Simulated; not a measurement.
Computed with DFT PBE, scalar-relativistic, plane waves, PAW. Settings: cutoff 420 eV, Γ-centred meshes spaced at most about 0.3 Å⁻¹, and about 0.25 Å⁻¹ or finer for metals (2π included), Gaussian smearing. No spin polarisation.

Temperature and zero-point effects are left out.

Task: Which of these relaxed structures of ZrTi2N3 is the lowest in energy?
A.

```
Zr Ti N
1.0
     3.09160    0.00000    0.00000
    -1.54580    2.67740    0.00000
     0.00000    0.00000    7.56348
Zr Ti N
1 2 3
Direct
  0.00000 0.00000 0.00000
  0.33333 0.66667 0.65861
  0.66667 0.33333 0.34139
  0.66667 0.33333 0.81716
  0.00000 0.00000 0.50000
  0.33333 0.66667 0.18284
```

B.

```
Zr Ti N
1.0
     3.02977    0.00000    0.00000
    -1.51489    2.62386    0.00000
     0.00000    0.00000   15.77644
Zr Ti N
2 4 6
Direct
  0.33333 0.66667 0.75000
  0.66667 0.33333 0.25000
  0.33333 0.66667 0.08033
  0.33333 0.66667 0.41967
  0.66667 0.33333 0.91967
  0.66667 0.33333 0.58033
  0.00000 0.00000 0.66053
  0.00000 0.00000 0.00000
  0.00000 0.00000 0.33947
  0.00000 0.00000 0.83947
  0.00000 0.00000 0.16053
  0.00000 0.00000 0.50000
```

C.

```
Zr Ti N
1.0
    -1.55411    1.55411    6.57159
     1.55411   -1.55411    6.57159
     1.55411    1.55411   -6.57159
Zr Ti N
1 2 3
Direct
  0.00000 0.00000 0.00000
  0.67375 0.67375 0.00000
  0.32625 0.32625 0.00000
  0.16979 0.16979 0.00000
  0.83021 0.83021 0.00000
  0.50000 0.50000 0.00000
```

Result: A. The next of these, C, lies 12 meV/atom higher. Forms: A P-3m1; C I4/mmm; B P6_3/mmc. Counting N atoms around Ti and Zr (those within 1.25 times the shortest such distance or 1.15 times the sum of covalent radii): A has Zr 6, Ti 6; C has Zr 6, Ti 6; B has Zr 6, Ti 6. All come from invented guesses. Shaken at random and relaxed again, A came back.

The k mesh leaves some 4 meV/atom of noise in the energy of each metallic cell. Cells without such a test can be saddle points. Some structure types and database cells were kept out of the candidates from the start, so a known form may be missing.
